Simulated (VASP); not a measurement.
## From an unnamed-code input to VASP: YP (rocksalt)

Unnamed-code input

```yaml
crystal:
  lattice:
    - [0.0, 2.841940238, 2.841940238]
    - [2.841940238, 0.0, 2.841940238]
    - [2.841940238, 2.841940238, 0.0]
  atoms:
    - { symbol: "Y", position: [0.0, 0.0, 0.0] }
    - { symbol: P, position: [0.5, 0.5, 0.5] }
kpoints:
  mp_grid: { grid: [8, 8, 8] }
  band_path:
    path:
      - [0.0, 0.0, 0.0]
      - [0.5, 0.0, 0.5]
      - [0.5, 0.25, 0.75]
      - [0.375, 0.375, 0.75]
      - [0.5, 0.5, 0.5]
      - [0.625, 0.25, 0.625]
    npoints: 1
hamiltonian:
  xc: lda
scf:
  occupations: { method: fermi_dirac, width: 0.02 }
  n_extra_bands: 4
output:
  forces: true
  stress: true
  eigenvalues: true
```

Which VASP files do the same job?



INCAR

```
LASPH = .TRUE.
PREC = Accurate
EDIFF = 1E-7
LWAVE = .FALSE.
IBRION = -1
ISIF = 2
LREAL = .FALSE.
SIGMA = 0.02
NELM = 120
ISMEAR = -1
GGA = CA
NBANDS = 15
LCHARG = .FALSE.
ENCUT = 520
NSW = 0
```

KPOINTS

```
KPOINTS created by Atomic Simulation Environment
0
Gamma
8 8 8
0 0 0
```

KPOINTS_OPT

```
special points
6
Reciprocal
0.0000000000 0.0000000000 0.0000000000 1
0.5000000000 0.0000000000 0.5000000000 1
0.5000000000 0.2500000000 0.7500000000 1
0.3750000000 0.3750000000 0.7500000000 1
0.5000000000 0.5000000000 0.5000000000 1
0.6250000000 0.2500000000 0.6250000000 1
```

POSCAR

```
Y  P
 1.0000000000000000
    -0.0000000000000000    2.8419402380467380    2.8419402380467380
     2.8419402380467380    0.0000000000000000    2.8419402380467380
     2.8419402380467380    2.8419402380467380   -0.0000000000000000
 Y   P
   1   1
Cartesian
 -0.0000000000000000 -0.0000000000000000 -0.0000000000000000
  2.8419402380467385  2.8419402380467385  2.8419402380467385
```

VASP ran with the recommended LDA PAW datasets (16 valence electrons in the cell). Other inputs would serve too.

```tsv
	unnamed code	VASP
gap between bands v and c	-0.90 eV (bands overlap: a metal)	-0.91 eV (bands overlap: a metal)
least direct gap	0.17 eV	0.16 eV
pressure	-5.7 GPa	-5.7 GPa
```

The two codes use different PAW datasets and cutoffs. VASP's cell holds 16 valence electrons and the unnamed code's 16. LDA means the Perdew–Zunger form with relativistic exchange in VASP and the Perdew–Wang form in the unnamed code. The unnamed code's stress includes a Pulay correction; VASP's doesn't.

Run time: the LDA single point behind this (2 atoms in its input) needed 21 s (wall time) on one MPI rank of Intel Xeon Platinum 8488C. The command was `mpirun -np 1 vasp_std`. The host was shared with other jobs.
